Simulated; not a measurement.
Theory: DFT PBE, scalar-relativistic, plane waves, PAW. The final run on the 12-atom cell used 420 eV, a Γ-centred 8×8×2 mesh, 0.02 eV smearing and no spin polarisation.

Formation energies are uncorrected and refer to the elements' standard structures at the same level.

**Question.** Suggest a trial structure for a tetragonal semiconductor with formula ZnCd5S6, with a gap near 1.1 eV, a formation energy near −0.68 eV/atom and about 25 Å³ per atom, in a cell of 12 atoms. Its symmetry should be P-4m2 (No. 115).

**Answer.** ZnCd5S6, space group P-4m2 (No. 115). Zn is surrounded by 4 S at 2.40 Å; Cd on a site of symmetry -4m2 has 4 S at 2.56 Å; around Cd on a site of symmetry 2mm lie 4 S at 2.56 Å; around S on its first site lie 4 Cd at 2.56 Å; 3 more sites not described.

```cif
data_structure
_symmetry_space_group_name_H-M 'P-4m2'
_symmetry_Int_Tables_number 115
_cell_length_a 4.1203
_cell_length_b 4.1203
_cell_length_c 17.6459
_cell_angle_alpha 90.000
_cell_angle_beta 90.000
_cell_angle_gamma 90.000
_cell_volume 299.57
loop_
_atom_site_label
_atom_site_type_symbol
_atom_site_symmetry_multiplicity
_atom_site_Wyckoff_symbol
_atom_site_fract_x
_atom_site_fract_y
_atom_site_fract_z
_atom_site_occupancy
Zn1 Zn 1 c 0.50000 0.50000 0.50000 1
Cd1 Cd 1 a 0.00000 0.00000 0.00000 1
Cd2 Cd 2 f 0.50000 0.50000 0.17182 1
Cd3 Cd 2 e 0.00000 0.00000 0.34368 1
S1 S 2 g 0.50000 0.00000 0.25775 1
S2 S 2 g 0.00000 0.50000 0.42989 1
S3 S 2 g 0.50000 0.00000 0.91409 1
```

| Property | Result |
| --- | --- |
| Volume per atom | 24.96 Å³ |
| Density | 4.54 g/cm³ |
| Energy over the elements | −0.676 eV/atom |
| Gap on the 8×8×2 mesh of the 12-atom cell | 1.12 eV |

The cell was found from a structure generator's guess, not taken from experiment. The answer needn't be unique; the calculation gave this one.

Kohn–Sham gaps at this level usually fall short of measured ones. The reference form of S is held partly by dispersion forces, which this level lacks. Symmetry constrained the relaxation, so the result can be a saddle point.

Wall times with 12 atoms in the input, where recorded: PBE single point, 11 s; PBE cell relaxation (2 runs), 63 s to 5.8 min each. They ran on one thread of Arm Neoverse V2. Launch command: `dft run input.yaml --threads 1 --pin off --max-ram 2560MiB --backend cpu --events-out ev --progress --plain --runs-dir out`. The times give a sense of scale, and aren't a controlled comparison. The hosts were shared, and the program was a development build.
